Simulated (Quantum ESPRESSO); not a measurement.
# SrO (Fm-3m): zone-centre phonons, part 3 of 4

Aim: the zone-centre modes of SrO (Fm-3m).

Quantum ESPRESSO 7.5; DFT LDA, scalar-relativistic, plane waves, PseudoDojo norm-conserving pseudopotentials.

So far. Step 6 (Modes with the sum rule): The rule moves no optical mode by more than 0.1 cm⁻¹. Step 7 (The LO-TO splitting (1 0 0)): The field moves one mode, from 217 to 474 cm⁻¹; the others stay.

The database entry behind the starting cell differs from later determinations by our own check (about 0.5 % short), so it need not match the best structure at ambient conditions.

### 9. Linear response at Γ, volume × 0.94

It starts from a fresh copy of the ground state of step 8.

ph.in

```
phonons
&inputph
   prefix = 'x'
   outdir = './tmp'
   fildyn = 's.dyn'
   tr2_ph = 1.0d-18
   epsil = .true.
/
0.000000000000 0.000000000000 0.000000000000
```

The run is started by

```
$ OMP_NUM_THREADS=1 mpirun -n 4 ph.x -nk 4 -in ph.in > ph.out
```

Log:

```text
[banners, grids, parts of the stress and lines that vanish by symmetry left out]
[banner, memory and clock lines left out]
Program PHONON v.7.5

     ./tmp/x.save/

     IMPORTANT: XC functional enforced from input :
     Exchange-correlation= PW
                           (   1   4   0   0   0   0   0)
     Any further DFT definition will be discarded
     Please, verify this is what you really want

     G-vector sticks info

     Reading collected, re-writing distributed wavefunctions in ./tmp/

     Number and degeneracy of irreps per q-point
       N         xq(1)         xq(2)         xq(3)   N irreps
       1   0.000000000   0.000000000   0.000000000       2
        3   3

     Calculation of q =    0.0000000   0.0000000   0.0000000

     phonons

     bravais-lattice index     =            2
     lattice parameter (alat)  =       9.3686  a.u.
     unit-cell volume          =     205.5742 (a.u.)^3
     number of atoms/cell      =            2
     number of atomic types    =            2
     kinetic-energy cut-off    =      92.0000  Ry
     charge density cut-off    =     368.0000  Ry
     convergence threshold     =      1.0E-18
     beta                      =       0.7000
     number of iterations used =            4
     Exchange-correlation= PW
                           (   1   4   0   0   0   0   0)

     celldm(1)=    9.36863  celldm(2)=    0.00000  celldm(3)=    0.00000
     celldm(4)=    0.00000  celldm(5)=    0.00000  celldm(6)=    0.00000

     crystal axes: (cart. coord. in units of alat)
               a(1) = ( -0.5000  0.0000  0.5000 )
               a(2) = (  0.0000  0.5000  0.5000 )
               a(3) = ( -0.5000  0.5000  0.0000 )

     reciprocal axes: (cart. coord. in units 2 pi/alat)
               b(1) = ( -1.0000 -1.0000  1.0000 )
               b(2) = (  1.0000  1.0000  1.0000 )
               b(3) = ( -1.0000  1.0000 -1.0000 )

     Atoms inside the unit cell:

     Cartesian axes

     site n.  atom      mass           positions (alat units)
        1  Sr     87.6200   tau(    1) = (   -0.50000    0.50000    0.50000  )
        2  O      15.9990   tau(    2) = (    0.00000    0.00000    0.00000  )

     Computing dynamical matrix for
                    q = (   0.0000000   0.0000000   0.0000000 )

     49 Sym.Ops. (with q -> -q+G )

     G cutoff =  818.1642  (  24357 G-vectors)     FFT grid: ( 45, 45, 45)
     number of k points=    29
                       cart. coord. in units 2pi/alat
        k(    1) = (   0.0000000   0.0000000   0.0000000), wk =   0.0039062
        k(    2) = (  -0.1250000   0.1250000  -0.1250000), wk =   0.0312500
        k(    3) = (  -0.2500000   0.2500000  -0.2500000), wk =   0.0312500
        [... further k-points left out ...]

     PseudoPot. # 1 for Sr read from file:
     ./pseudo/Sr.upf
     Pseudo is Norm-conserving + core correction, Zval = 10.0
     Using radial grid of 1812 points,  6 beta functions with:
                l(1) =   0
                l(2) =   0
                l(3) =   1
                l(4) =   1
                l(5) =   2
                l(6) =   2

     PseudoPot. # 2 for O  read from file:
     ./pseudo/O.upf
     Pseudo is Norm-conserving + core correction, Zval =  6.0
     Using radial grid of  926 points,  5 beta functions with:
                l(1) =   0
                l(2) =   0
                l(3) =   1
                l(4) =   1
                l(5) =   2

     Mode symmetry, O_h (m-3m)  point group:

     Electric field:
     Dielectric constant
     Born effective charges as d Force / d E

     Atomic displacements:
     There are    2 irreducible representations

     Representation     1      3 modes -  To be done

     Representation     2      3 modes -  To be done

     Alpha used in Ewald sum =   2.8000

     Electric Fields Calculation

      iter #   1   av.it.:   6.5
      thresh= 1.000E-02 alpha_mix =  0.700 |ddv_scf|^2 =  1.775E-08

      iter #   2   av.it.:  12.4
      thresh= 1.332E-05 alpha_mix =  0.700 |ddv_scf|^2 =  1.037E-09

      iter #   3   av.it.:  12.4
      thresh= 3.220E-06 alpha_mix =  0.700 |ddv_scf|^2 =  2.314E-11

      iter #   4   av.it.:  12.5
      thresh= 4.811E-07 alpha_mix =  0.700 |ddv_scf|^2 =  7.544E-13

      iter #   5   av.it.:  12.1
      thresh= 8.685E-08 alpha_mix =  0.700 |ddv_scf|^2 =  2.081E-14

      iter #   6   av.it.:  12.1
      thresh= 1.443E-08 alpha_mix =  0.700 |ddv_scf|^2 =  6.866E-17

      iter #   7   av.it.:  12.3
      thresh= 8.286E-10 alpha_mix =  0.700 |ddv_scf|^2 =  3.098E-18

      iter #   8   av.it.:  12.5
      thresh= 1.760E-10 alpha_mix =  0.700 |ddv_scf|^2 =  2.629E-21

     End of electric fields calculation

          Dielectric constant in cartesian axis

          (       3.909237466      -0.000000000      -0.000000000 )
          (      -0.000000000       3.909237466       0.000000000 )
          (      -0.000000000       0.000000000       3.909237466 )

          Effective charges (d Force / dE) in cartesian axis without acoustic sum rule applied (asr)

           atom    1  Sr    Mean Z*:        2.52103
      Ex  (        2.52103       -0.00000       -0.00000 )
      Ey  (       -0.00000        2.52103        0.00000 )
      Ez  (        0.00000        0.00000        2.52103 )
           atom    2  O     Mean Z*:       -2.52141
      Ex  (       -2.52141       -0.00000       -0.00000 )
      Ey  (       -0.00000       -2.52141        0.00000 )
      Ez  (       -0.00000        0.00000       -2.52141 )

          Effective charges Sum: Mean:       -0.00038
             -0.00038       -0.00000       -0.00000
             -0.00000       -0.00038        0.00000
             -0.00000        0.00000       -0.00038

          Effective charges (d Force / dE) in cartesian axis with asr applied:
           atom    1  Sr    Mean Z*:        2.52122
      E*x (        2.52122       -0.00000        0.00000 )
      E*y (       -0.00000        2.52122       -0.00000 )
      E*z (        0.00000       -0.00000        2.52122 )
           atom    2  O     Mean Z*:       -2.52122
      E*x (       -2.52122        0.00000       -0.00000 )
      E*y (        0.00000       -2.52122        0.00000 )
      E*z (       -0.00000        0.00000       -2.52122 )

     Representation #   1 modes #   1   2   3

     Self-consistent Calculation

      iter #   1   av.it.:   7.0
      thresh= 1.000E-02 alpha_mix =  0.700 |ddv_scf|^2 =  5.180E-07

      iter #   2   av.it.:  12.8
      thresh= 7.197E-05 alpha_mix =  0.700 |ddv_scf|^2 =  1.317E-08

      iter #   3   av.it.:  13.0
      thresh= 1.147E-05 alpha_mix =  0.700 |ddv_scf|^2 =  2.352E-10

      iter #   4   av.it.:  12.8
      thresh= 1.534E-06 alpha_mix =  0.700 |ddv_scf|^2 =  5.904E-12

      iter #   5   av.it.:  12.9
      thresh= 2.430E-07 alpha_mix =  0.700 |ddv_scf|^2 =  8.885E-14

      iter #   6   av.it.:  12.6
      thresh= 2.981E-08 alpha_mix =  0.700 |ddv_scf|^2 =  1.496E-16

[...]
End of self-consistent calculation

     Convergence has been achieved

     Representation #   2 modes #   4   5   6

     Self-consistent Calculation

[...]
iter #   2   av.it.:  12.8
      thresh= 6.183E-05 alpha_mix =  0.700 |ddv_scf|^2 =  2.514E-08

      iter #   3   av.it.:  12.7
      thresh= 1.586E-05 alpha_mix =  0.700 |ddv_scf|^2 =  3.658E-10

      iter #   4   av.it.:  12.5
      thresh= 1.913E-06 alpha_mix =  0.700 |ddv_scf|^2 =  3.957E-13

      iter #   5   av.it.:  12.7
      thresh= 6.290E-08 alpha_mix =  0.700 |ddv_scf|^2 =  7.595E-15

      iter #   6   av.it.:  12.8
      thresh= 8.715E-09 alpha_mix =  0.700 |ddv_scf|^2 =  1.465E-16

      iter #   7   av.it.:  12.9
      thresh= 1.210E-09 alpha_mix =  0.700 |ddv_scf|^2 =  3.580E-18

      iter #   8   av.it.:  12.8
      thresh= 1.892E-10 alpha_mix =  0.700 |ddv_scf|^2 =  2.584E-20

     End of self-consistent calculation

     Convergence has been achieved

     Number of q in the star =    1
     List of q in the star:
          1   0.000000000   0.000000000   0.000000000

          Dielectric constant in cartesian axis

          (       3.909237466      -0.000000000      -0.000000000 )
          (      -0.000000000       3.909237466       0.000000000 )
          (      -0.000000000       0.000000000       3.909237466 )

          Effective charges (d Force / dE) in cartesian axis without acoustic sum rule applied (asr)

           atom    1  Sr    Mean Z*:        2.52103
      Ex  (        2.52103       -0.00000       -0.00000 )
      Ey  (       -0.00000        2.52103        0.00000 )
      Ez  (        0.00000        0.00000        2.52103 )
           atom    2  O     Mean Z*:       -2.52141
      Ex  (       -2.52141       -0.00000       -0.00000 )
      Ey  (       -0.00000       -2.52141        0.00000 )
      Ez  (       -0.00000        0.00000       -2.52141 )

          Effective charges Sum: Mean:       -0.00038
             -0.00038       -0.00000       -0.00000
             -0.00000       -0.00038        0.00000
             -0.00000        0.00000       -0.00038

          Effective charges (d Force / dE) in cartesian axis with asr applied:
           atom    1  Sr    Mean Z*:        2.52122
      E*x (        2.52122       -0.00000        0.00000 )
      E*y (       -0.00000        2.52122       -0.00000 )
      E*z (        0.00000       -0.00000        2.52122 )
           atom    2  O     Mean Z*:       -2.52122
      E*x (       -2.52122        0.00000       -0.00000 )
      E*y (        0.00000       -2.52122        0.00000 )
      E*z (       -0.00000        0.00000       -2.52122 )

     Diagonalizing the dynamical matrix

     q = (    0.000000000   0.000000000   0.000000000 )

 **************************************************************************
     freq (    1) =       0.021607 [THz] =       0.720725 [cm-1]
     freq (    2) =       0.021607 [THz] =       0.720725 [cm-1]
     freq (    3) =       0.021607 [THz] =       0.720725 [cm-1]
     freq (    4) =       7.599261 [THz] =     253.484072 [cm-1]
     freq (    5) =       7.599261 [THz] =     253.484072 [cm-1]
     freq (    6) =       7.599261 [THz] =     253.484072 [cm-1]
 **************************************************************************

     Mode symmetry, O_h (m-3m)  point group:

     freq (   1-   3) =          0.7  [cm-1]   --> T_1u G_15  G_4- I
     freq (   4-   6) =        253.5  [cm-1]   --> T_1u G_15  G_4- I
```

Wall time 1.7 min (4 MPI ranks of Arm Neoverse V2, shared host).

Numbers from this step:

| Item | Value |
| --- | --- |
| miss of the charge sum rule | 3.80e-4 e |
| highest optical zone-centre mode (no LO-TO term) | 253.5 cm⁻¹ |
| lowest optical zone-centre mode | 253.5 cm⁻¹ |
| mean high-frequency dielectric constant | 3.909 |
| largest Born charge in size (third of the trace) | 2.521 e |

Born charge (rows field, columns displacement), before the sum rule (e), principal values of the symmetric part by kind of site:

```tsv
atom	atoms with these values	low	middle	high	mean
Sr1	1	2.52	2.52	2.52	2.52
O2	1	-2.52	-2.52	-2.52	-2.52
```

In full for Sr1:

```
2.52 0.00 0.00
0.00 2.52 0.00
0.00 0.00 2.52
```

High-frequency dielectric tensor:

```
3.91 0.00 0.00
0.00 3.91 0.00
0.00 0.00 3.91
```

The highest optical mode without the LO-TO term lies at 253.5 cm⁻¹.

### 10. Self-consistent run for the response, volume × 0.97

scf.in

```
&control
   calculation = 'scf'
   prefix = 'x'
   outdir = './tmp'
   pseudo_dir = './pseudo'
   tprnfor = .true.
   tstress = .true.
/
&system
   ibrav = 2
   celldm(1) = 9.46725675
   nat = 2
   ntyp = 2
   ecutwfc = 92.0
   occupations = 'fixed'
   nbnd = 10
/
&electrons
   conv_thr = 1.0d-12
   mixing_beta = 0.7
   electron_maxstep = 100
/
ATOMIC_SPECIES
 Sr     87.6200  Sr.upf
 O      15.9990  O.upf
ATOMIC_POSITIONS crystal
 Sr     0.500000000   0.500000000   0.500000000
 O      0.000000000   0.000000000   0.000000000
K_POINTS automatic
 8 8 8 0 0 0
```

The run is started by

```
$ OMP_NUM_THREADS=1 mpirun -n 4 pw.x -nk 4 -in scf.in > scf.out
```

Log:

```text
[banners, grids, parts of the stress and lines that vanish by symmetry left out]
[banner, memory and clock lines left out]
Program PWSCF v.7.5

[...]
kinetic-energy cutoff     =      92.0000  Ry
     charge density cutoff     =     368.0000  Ry
     scf convergence threshold =      1.0E-12
[...]
Exchange-correlation= SLA  PW   NOGX NOGC
                           (   1   4   0   0   0   0   0)
[...]
48 Sym. Ops., with inversion, found
[...]
number of k points=    29
[...]
End of self-consistent calculation
[...]
highest occupied, lowest unoccupied level (ev):     8.5167   11.6196
!    total energy              =    -101.82013909 Ry
[...]
convergence has been achieved in  13 iterations
[...]
atom    1 type  1   force =     0.00000000    0.00000000    0.00000000
     atom    2 type  2   force =     0.00000000    0.00000000    0.00000000
     Total force =     0.000000     Total SCF correction =     0.000000
[...]
total   stress  (Ry/bohr**3)                   (kbar)     P=       34.19
[...]
XML data file, charge density, pseudopotentials, collected wavefunctions
```

The job ended after 6.4 s (4 MPI ranks).

Numbers from this step:

```yaml
volume_per_atom: 15.72 Å³
pressure: 3.419 GPa
gap_on_the_k_mesh: 3.103 eV
```

### 11. Zone-centre response, volume × 0.97

It starts from a fresh copy of the ground state of step 10.

ph.in is that of step 9.

The run is started by

```
$ OMP_NUM_THREADS=1 mpirun -n 4 ph.x -nk 4 -in ph.in > ph.out
```

Log:

```text
[banners, grids, parts of the stress and lines that vanish by symmetry left out]
[banner, memory and clock lines left out]
Program PHONON v.7.5

[...]
Exchange-correlation= PW
                           (   1   4   0   0   0   0   0)
[...]
kinetic-energy cut-off    =      92.0000  Ry
     charge density cut-off    =     368.0000  Ry
     convergence threshold     =      1.0E-18
[...]
Exchange-correlation= PW
                           (   1   4   0   0   0   0   0)
[...]
q = (   0.0000000   0.0000000   0.0000000 )
     49 Sym.Ops. (with q -> -q+G )
     G cutoff =  835.4806  (  25269 G-vectors)     FFT grid: ( 45, 45, 45)
     number of k points=    29
[...]
Mode symmetry, O_h (m-3m)  point group:
[...]
Dielectric constant
[...]
End of electric fields calculation
          Dielectric constant in cartesian axis
          (       3.883225623       0.000000000       0.000000000 )
[...]
Ey  (       -0.00000        2.49682       -0.00000 )
      Ez  (        0.00000       -0.00000        2.49682 )
           atom    2  O     Mean Z*:       -2.49715
      Ex  (       -2.49715       -0.00000       -0.00000 )
      Ey  (       -0.00000       -2.49715        0.00000 )
      Ez  (       -0.00000        0.00000       -2.49715 )
          Effective charges Sum: Mean:       -0.00034
[...]
Effective charges (d Force / dE) in cartesian axis with asr applied:
           atom    1  Sr    Mean Z*:        2.49699
[...]
atom    2  O     Mean Z*:       -2.49699
[...]
q = (    0.000000000   0.000000000   0.000000000 )
[...]
freq (    1) =      -0.040967 [THz] =      -1.366528 [cm-1]
     freq (    2) =      -0.040967 [THz] =      -1.366528 [cm-1]
     freq (    3) =      -0.040967 [THz] =      -1.366528 [cm-1]
     freq (    4) =       7.044014 [THz] =     234.962999 [cm-1]
     freq (    5) =       7.044014 [THz] =     234.962999 [cm-1]
     freq (    6) =       7.044014 [THz] =     234.962999 [cm-1]
[...]
Mode symmetry, O_h (m-3m)  point group:
     freq (   1-   3) =         -1.4  [cm-1]   --> T_1u G_15  G_4- I
     freq (   4-   6) =        235.0  [cm-1]   --> T_1u G_15  G_4- I
```

Wall time 1.7 min (4 MPI ranks); 6.9 min of CPU time.

Numbers from this step:

| Quantity | Value |
| --- | --- |
| miss of the charge sum rule | 3.30e-4 e |
| largest acoustic frequency at the zone centre before the sum rule | -1.37 cm⁻¹ |
| highest optical zone-centre mode (no LO-TO term) | 235.0 cm⁻¹ |
| lowest optical zone-centre mode | 235.0 cm⁻¹ |
| mean high-frequency dielectric constant | 3.883 |
| largest Born charge in size (third of the trace) | 2.497 e |

Born charge (rows field, columns displacement), before the sum rule (e), principal values of the symmetric part by kind of site:

```tsv
atom	atoms with these values	low	middle	high	mean
Sr1	1	2.50	2.50	2.50	2.50
O2	1	-2.50	-2.50	-2.50	-2.50
```

In full for Sr1:

```
2.50 0.00 0.00
0.00 2.50 0.00
0.00 0.00 2.50
```

The highest optical mode without the LO-TO term lies at 235.0 cm⁻¹, -18.5 from the run before.

### 12. Self-consistent run for the response, volume × 1.03

scf.in, as its differences from that of step 10:

```diff
@@ -10,3 +10,3 @@
    ibrav = 2
-   celldm(1) = 9.46725675
+   celldm(1) = 9.658566
    nat = 2
```

The run is started by

```
$ OMP_NUM_THREADS=1 mpirun -n 4 pw.x -nk 4 -in scf.in > scf.out
```

Log:

```text
[banners, grids, parts of the stress and lines that vanish by symmetry left out]
[banner, memory and clock lines left out]
Program PWSCF v.7.5

[...]
kinetic-energy cutoff     =      92.0000  Ry
     charge density cutoff     =     368.0000  Ry
     scf convergence threshold =      1.0E-12
[...]
Exchange-correlation= SLA  PW   NOGX NOGC
                           (   1   4   0   0   0   0   0)
[...]
48 Sym. Ops., with inversion, found
[...]
number of k points=    29
[...]
End of self-consistent calculation
[...]
highest occupied, lowest unoccupied level (ev):     7.8157   10.9702
!    total energy              =    -101.82021954 Ry
[...]
convergence has been achieved in  14 iterations
[...]
atom    1 type  1   force =     0.00000000    0.00000000    0.00000000
     atom    2 type  2   force =     0.00000000   -0.00000000    0.00000000
     Total force =     0.000000     Total SCF correction =     0.000000
[...]
total   stress  (Ry/bohr**3)                   (kbar)     P=      -28.93
[...]
XML data file, charge density, pseudopotentials, collected wavefunctions
```

The job ended after 7 s (4 MPI ranks; 28 s of CPU time).

This step gave:

| Item | Value |
| --- | --- |
| volume per atom | 16.69 Å³ |
| pressure | -2.893 GPa |
| gap on the k-mesh | 3.155 eV |

### 13. Zone-centre response, volume × 1.03

It starts from a fresh copy of the ground state of step 12.

ph.in is that of step 11.

The run is started by

```
$ OMP_NUM_THREADS=1 mpirun -n 4 ph.x -nk 4 -in ph.in > ph.out
```

Log:

```text
[banners, grids, parts of the stress and lines that vanish by symmetry left out]
[banner, memory and clock lines left out]
Program PHONON v.7.5

[...]
Exchange-correlation= PW
                           (   1   4   0   0   0   0   0)
[...]
kinetic-energy cut-off    =      92.0000  Ry
     charge density cut-off    =     368.0000  Ry
     convergence threshold     =      1.0E-18
[...]
Exchange-correlation= PW
                           (   1   4   0   0   0   0   0)
[...]
q = (   0.0000000   0.0000000   0.0000000 )
     49 Sym.Ops. (with q -> -q+G )
     G cutoff =  869.5877  (  26813 G-vectors)     FFT grid: ( 45, 45, 45)
     number of k points=    29
[...]
Mode symmetry, O_h (m-3m)  point group:
[...]
Dielectric constant
[...]
End of electric fields calculation
          Dielectric constant in cartesian axis
          (       3.845958768      -0.000000000       0.000000000 )
[...]
Ey  (        0.00000        2.45688       -0.00000 )
      Ez  (        0.00000       -0.00000        2.45688 )
           atom    2  O     Mean Z*:       -2.45715
      Ex  (       -2.45715        0.00000        0.00000 )
      Ey  (        0.00000       -2.45715       -0.00000 )
      Ez  (        0.00000       -0.00000       -2.45715 )
          Effective charges Sum: Mean:       -0.00027
[...]
Effective charges (d Force / dE) in cartesian axis with asr applied:
           atom    1  Sr    Mean Z*:        2.45701
[...]
atom    2  O     Mean Z*:       -2.45701
[...]
q = (    0.000000000   0.000000000   0.000000000 )
[...]
freq (    1) =      -0.045003 [THz] =      -1.501140 [cm-1]
     freq (    2) =      -0.045003 [THz] =      -1.501140 [cm-1]
     freq (    3) =      -0.045003 [THz] =      -1.501140 [cm-1]
     freq (    4) =       5.949935 [THz] =     198.468472 [cm-1]
     freq (    5) =       5.949935 [THz] =     198.468472 [cm-1]
     freq (    6) =       5.949935 [THz] =     198.468472 [cm-1]
[...]
Mode symmetry, O_h (m-3m)  point group:
     freq (   1-   3) =         -1.5  [cm-1]   --> T_1u G_15  G_4- I
     freq (   4-   6) =        198.5  [cm-1]   --> T_1u G_15  G_4- I
```

Elapsed: 1.8 min, on 4 MPI ranks; 7.2 min of CPU time.

This step gave:

```
miss of the charge sum rule                                       : 2.70e-4 e
largest acoustic frequency at the zone centre before the sum rule : -1.5 cm⁻¹
highest optical zone-centre mode (no LO-TO term)                  : 198.5 cm⁻¹
lowest optical zone-centre mode                                   : 198.5 cm⁻¹
mean high-frequency dielectric constant                           : 3.846
largest Born charge in size (third of the trace)                  : 2.457 e
```

Born charge (rows field, columns displacement), before the sum rule (e), principal values of the symmetric part by kind of site:

```tsv
atom	atoms with these values	low	middle	high	mean
Sr1	1	2.46	2.46	2.46	2.46
O2	1	-2.46	-2.46	-2.46	-2.46
```

In full for O2:

```
-2.46  0.00  0.00
 0.00 -2.46  0.00
 0.00  0.00 -2.46
```

The highest optical mode without the LO-TO term lies at 198.5 cm⁻¹, -36.5 from the run before.

(Part 3 of 4 ends here.)

[Host names and launcher messages were left out of these logs when they were recorded.]

[Logs are printed without paths, hosts, clocks, repeated set-up lines and the standing remarks that a program may print on its own settings, such as how far it seeks lower states.]

[Hosts, paths, dates, database ids (printed as entryN), source tags and the programs' standing remarks are cut or masked in the printed files.]
